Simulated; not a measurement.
## Energy, volume and coordination in In₄S₃

The calculation used DFT PBE, scalar-relativistic, plane waves, PAW. Settings: cutoff 420 eV, Γ-centred meshes spaced at most about 0.3 Å⁻¹, and about 0.25 Å⁻¹ or finer for metals (2π included), Gaussian smearing. No spin polarisation.

These are static total energies at zero pressure. Rows are sorted by volume; energies count from the lowest form computed. Coordination counts S atoms around In (those within 1.25 times the shortest such distance or 1.15 times the sum of covalent radii; a plus sign parts nearer from farther groups; the shortest distance is added where it is long for a bond; a slash parts the counts of unlike sites).

| row | form | source | atoms | coordination | V (Å³/atom) | gap on mesh (eV) | ΔE (meV/atom) |
| --- | --- | --- | --- | --- | --- | --- | --- |
| 1 | R-3m | invented | 7 | In 3/6 | 24.8 | 0 | 41 |
| 2 | R3m | invented | 7 | In 3/6/6 from 3.1 Å | 25.0 | 0 | 31 |
| 3 | P-3m1 | invented | 7 | In 3/3+3 | 25.5 | 0 | 63 |
| 4 | Cmmm | invented | 7 | In 4 from 2.9 Å/5 | 26.7 | 0 | 93 |
| 5 | P-43m | invented | 7 | In 3 | 27.3 | 0 | ? |
| 6 | P-6m2 | invented | 7 | In 3 | 31.0 | 0.05 | 0 |
| 7 | P-3m1 | invented | 7 | In 3 | 31.2 | 0.17 | 4 |

The cell of row 5:

```cif
data_structure
_symmetry_space_group_name_H-M 'P 1'
_symmetry_Int_Tables_number 1
_cell_length_a 5.7609
_cell_length_b 5.7609
_cell_length_c 5.7609
_cell_angle_alpha 90.000
_cell_angle_beta 90.000
_cell_angle_gamma 90.000
_cell_volume 191.19
loop_
_atom_site_label
_atom_site_type_symbol
_atom_site_fract_x
_atom_site_fract_y
_atom_site_fract_z
_atom_site_occupancy
In1 In 0.70407 0.70407 0.70407 1
In2 In 0.29593 0.29593 0.70407 1
In3 In 0.29593 0.70407 0.29593 1
In4 In 0.70407 0.29593 0.29593 1
S1 S 0.00000 0.00000 0.50000 1
S2 S 0.50000 0.00000 0.00000 1
S3 S 0.00000 0.50000 0.00000 1
```

**Question.** How far above the lowest form does the open row lie?

**Answer.** 109 meV/atom, which puts it above row 4, the highest in the table. Counting S atoms around In, row 5 and the lowest form (row 6) both have In 3.

An observed structure of this formula, if there is one, may be missing.

The k mesh leaves some 4 meV/atom of noise in the energy of each metallic cell. No dispersion correction is applied, so the spacing and binding between layers, chains or molecules are poorly described (P-6m2, P-3m1 at 31.2 Å³/atom), and this can change margins and order among such cells. Kohn–Sham gaps at this level usually fall short of measured ones. Cells relaxed within their symmetry can be saddle points. Some candidate types were left out of the draw beforehand, so a known form may be missing.
